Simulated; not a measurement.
A relaxed cell of Si7Ge is given with its symmetry left out. The cell was found from a proposed guess, not taken from experiment.

Theory: DFT PBE, scalar-relativistic, plane waves, PAW. Cutoff 420 eV, Γ-centred mesh, Gaussian smearing, no spin polarisation.

```yaml
crystal:
  lattice:
    - [1.94525, 1.12309, 12.70396]
    - [-1.94525, 1.12309, 12.70396]
    - [0.00000, -2.24618, 12.70396]
  atoms:
    - { symbol: Si, position: [0.49998, 0.49998, 0.49998] }
    - { symbol: Si, position: [0.18715, 0.18715, 0.18715] }
    - { symbol: Si, position: [0.93641, 0.93641, 0.93641] }
    - { symbol: Si, position: [0.24935, 0.24935, 0.24935] }
    - { symbol: Si, position: [0.68865, 0.68865, 0.68865] }
    - { symbol: Si, position: [0.75064, 0.75064, 0.75064] }
    - { symbol: Si, position: [0.43780, 0.43780, 0.43780] }
    - { symbol: Ge, position: [0.00002, 0.00002, 0.00002] }
```

The zero of energy is the elements' standard structures at the same level; no fitted shifts are applied.

(1) What space group does it have?

(2) What is its formation energy per atom?

(3) Is it a metal?

Results:

(1) R3m (No. 160), with Si and Ge ordered on diamond sites. Conventional cell: a = 3.890 Å, c = 38.112 Å. Around Si on its first site lie 4 Si at 2.37–2.38 Å; around Si on its second site lie 4 Si at 2.37–2.38 Å; around Si on its third site lie 3 Si at 2.38 Å and 1 Ge at 2.42 Å; Ge is surrounded by 4 Si at 2.40–2.42 Å; 4 more sites not described.

(2) +0.008 eV/atom. The formation energy is too near zero to say whether this cell lies below the elements.

(3) No, the gap on the 12×12×12 mesh is 0.55 eV.

The last run used a 12×12×12 mesh for its 8-atom cell and Gaussian smearing of 0.02 eV. Kohn–Sham gaps at this level usually fall short of measured ones. Symmetry constrained the relaxation, so the result can be a saddle point.

Time and hardware: 3 of the runs behind this (PBE cell relaxation; inputs of 8 atoms) took 1.9 to 13 min of wall time each, on one thread of Intel Xeon at 2.5 GHz (Skylake/Cascade Lake). Launch command: `dft run input.yaml --threads 1 --pin off --max-ram 2560MiB --backend cpu --events-out ev --progress --plain --runs-dir out`. The hosts were shared, and the program was a development build.
